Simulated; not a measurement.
**Structures of Mo3S: which is lowest?**

Plane-wave DFT with scalar-relativistic PAW potentials, cutoff 420 eV, Γ-centred meshes chosen by cell and gap, Gaussian smearing with energies taken to zero width. Every cell was relaxed (cell and atoms) in a run of its own, within the symmetry of its start. Functional: PBE.

Relaxed structures (starts from databases or built by putting these elements on another compound's sites):
A. P6_3/mmc, 8 atoms in the computed cell, a = 4.433 Å, c = 7.218 Å; sites (symmetry × multiplicity) Mo -6m2 × 2 + 3m. × 4, S -6m2 × 2; start: built
B. Pm-3m, 4 atoms in the computed cell, a = 3.919 Å; sites (symmetry × multiplicity) Mo 4/mm.m × 3, S m-3m × 1; start: built

Question: Rank them by energy. Could pressure change the order?

Answer:
| structure | group | E − E(lowest) (meV/atom) | V (Å³/atom) | gap on mesh (eV) |
| --- | --- | --- | --- | --- |
| A | P6_3/mmc | 0.0 | 15.36 | 0.00 |
| B | Pm-3m | 181 | 15.05 | 0.00 |

A is lowest, 181 meV/atom under B. The two lowest differ in volume by under 3 %, too little for a first-order estimate of what pressure does to that pair (other pairs aren't weighed here); with rigid cells even 3 % in favour of the higher one would need about 63 GPa. Other structures may lie lower than all of these, and vibrations aren't counted.

Time and hardware: of two timed runs behind this (PBE cell relaxation; inputs of 4 to 8 atoms), the shorter took 28 s of wall time and the longer 2.4 min, on one thread of Arm Neoverse V1 or Arm Neoverse V2. Launch command: `dft run input.yaml --threads 1 --pin off --max-ram 2560MiB --backend cpu --events-out ev --progress --plain --runs-dir out`. The hosts were shared, and the program was a development build.
